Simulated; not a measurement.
**HgS (rocksalt structure)**

Level of theory: DFT, PBE, scalar-relativistic, no spin polarisation; plane waves to 420 eV with PAW datasets, Γ-centred 10×10×10 mesh, 0.05 eV Gaussian smearing. The datasets are the program's generated set soft_2.

```yaml
crystal:
  lattice:
    - [0.00000, 2.78420, 2.78420]
    - [2.78420, 0.00000, 2.78420]
    - [2.78420, 2.78420, 0.00000]
  atoms:
    - { symbol: Hg, position: [0.50000, 0.50000, 0.50000] }
    - { symbol: S, position: [0.00000, 0.00000, 0.00000] }
```

This is a trial structure; measured cells of the compound in the Crystallography Open Database are in space groups P3221, F-43m.

Cell and atoms are those of this level's equilibrium.

The cell has space group Fm-3m (read at 0.01 Å). In it the stress is 0.00, 0.00, 0.00, 0.00, 0.00, 0.00 GPa and the largest force component 0.000 eV/Å. Each change below starts from this cell, without further relaxation. Stress is in GPa, positive in compression, in the order xx, yy, zz, yz, xz, xy; energies are counted from the cell above and are free energies with the smearing's entropy, which match forces and stress in a metal.

Question: One atom was moved along a Cartesian axis, and these forces appeared. Which atom, and about how far?
```tsv
atom	Fx (eV/Å)	Fy	Fz
Hg1	0.000	0.000	-0.348
S2	0.000	0.000	0.348
```

Answer: Atom 1 (Hg) is moved by 0.20 Å along z; the energy changes by 30.2 meV per cell. Moving the other atom the opposite way is the same thing.

Question: One atom was moved along a Cartesian axis, and these forces appeared. Which atom, and about how far?
| atom | Fx (eV/Å) | Fy | Fz |
| --- | --- | --- | --- |
| Hg1 | 0.000 | -0.348 | 0.000 |
| S2 | 0.000 | 0.348 | 0.000 |

Answer: Atom 1 (Hg) is moved by 0.20 Å along y; the energy changes by 30.2 meV per cell. Moving the other atom the opposite way is the same thing.

Question: A single strain component, atoms carried along, gave the stress -1.25, -1.20, -1.25, 0.00, 0.00, 0.00. Which component, and about how large?

Answer: An engineering strain of 2 % in yy; the energy changes by 3.4 meV per cell.

Question: What stress follows from an engineering strain of 1 % in yz, atoms carried along?

Answer: 0.00, 0.00, 0.00, -0.23, 0.00, 0.00 GPa; the energy changes by 0.3 meV per cell.
The change of the stress over the strain gives a clamped-atom stiffness of about 23 GPa for this component.

Question: All atoms and the cell are disturbed at random:
```xyz
2
Lattice="0.0007 2.7475 2.7653 2.8008 -0.0187 2.7846 2.7677 2.7337 0.0144" Properties=species:S:1:pos:R:3 pbc="T T T"
Hg    2.8007    2.7229    2.7721
S    -0.0161    0.0084    0.0100
```
Give the energy change, the stress and the forces.

Answer: 5.4 meV per cell; stress 1.31, 1.43, 1.29, 0.04, -0.28, 0.28 GPa.
```tsv
atom	Fx (eV/Å)	Fy	Fz
Hg1	-0.041	0.031	0.029
S2	0.041	-0.031	-0.029
```

Question: All atoms and the cell are disturbed at random:
```
CELL_PARAMETERS angstrom
-0.02736 2.77909 2.84025
2.80817 0.00645 2.80644
2.79271 2.72982 0.02191
ATOMIC_POSITIONS crystal
Hg 0.48544 0.49155 0.51549
S 0.01456 0.00845 0.98451
```
Give the energy change, the stress and the forces.

Answer: 12.1 meV per cell; stress -0.57, -0.27, 0.42, -0.45, 0.16, 0.36 GPa.
| atom | Fx (eV/Å) | Fy | Fz |
| --- | --- | --- | --- |
| Hg1 | -0.031 | 0.001 | 0.136 |
| S2 | 0.031 | -0.001 | -0.136 |

These numbers lack spin–orbit coupling.

Time and hardware: 7 timed runs behind this (PBE single point; inputs of 2 atoms) took 1.7 to 14 s of wall time each (median 3.9 s), on 2 threads of Arm Neoverse V2. Launch command: `dft run input.yaml --threads 2 --pin off --max-ram 2662MiB --backend cpu --events-out ev --progress --plain --runs-dir out`. The hosts were shared with other jobs. The program was a development build.
